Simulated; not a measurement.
## N started at a second open point in cubic perovskite SrZrO3, 41 atoms, charge 0

All numbers come from an electronic-structure code (PAW, plane waves, no spin–orbit coupling) at the single k point (¼, ¼, ¼) without its symmetry partners. The atoms were relaxed with PBEsol in a fixed cell; other functionals are single points on those atoms unless said otherwise. The valence top and gap of the host come from its small cell on a dense mesh, with the band extrema sought between the mesh points, lined up by the mean potential, PBEsol gap 3.31 eV, HSE06 gap 4.90 eV.

Cell: a = 8.260 Å, b = 8.260 Å, c = 8.260 Å, α = 90.00°, β = 90.00°, γ = 90.00°.

Nearest atoms after relaxation, from the placed atom (for vacancies from the middle of the vacant sites): O at 1.35 Å, Zr at 2.26 Å, Zr at 2.27 Å, Sr at 2.57 Å, Sr at 2.57 Å, O at 2.82 Å, O at 2.83 Å, O at 2.98 Å.

Chemical potentials μ are those of reference phases of the elements at zero temperature by the same functional (the usual solids, diamond for C, grey Sn, and the molecules H2, N2, O2, F2, Cl2, Br2 and S8).

```
functional  E(defect) − E(host) − Σ nμ + q·E_VBM (eV)  monopole (eV)  alignment (eV)  formation energy at E_F = VBM (eV)  moment (μB)  wall time, shared host
    PBEsol                                       1.61           0.00            0.00                                1.61          1.0       74 s (relaxation)
```

Question: Estimate the formation energy and moment that HSE06 gives on these atoms.

Answer: 2.31 eV at E_F = VBM, moment 1.0 μB.

HSE06 one-electron levels near the gap (the ten most localised at most), from the host's valence top:

| level (eV) | spin | filling | atoms sharing it | element of the atom with most weight |
| --- | --- | --- | --- | --- |
| -0.26 | up | 1.00 | 6.6 | N |
| 0.27 | up | 1.00 | 6.6 | N |
| 0.49 | down | 1.00 | 5.6 | N |
| 3.23 | down | 0.00 | 2.9 | N |

All elements are taken at their own reference at once; growth conditions shift these energies, within the limits that competing phases set.

The ideal cubic host may itself distort, and that gain is in these energies.

One k point and a cell of this size can leave errors of several tenths of an eV in such numbers.

Wall-clock times, where recorded: PBEsol single point (6 runs), 0.3 to 4 s each on 2 to 8 threads, plus one NVIDIA GB200 or GB300 GPU for 3 of the runs; HSE06 single point (7 runs), 3.9 s to 1.7 min each on 2 to 8 threads, plus one NVIDIA GB200 or GB300 GPU for 3 of the runs; PBEsol relaxation (41 atoms), 74 s on 8 threads. They ran on 2 to 8 threads of Arm Neoverse V2 or Intel Xeon 6975P-C (where recorded), plus one NVIDIA GB200 or GB300 GPU for 6 of the runs. This isn't a like-for-like benchmark. Some machines were shared, so the times are rough. The program was a development build.
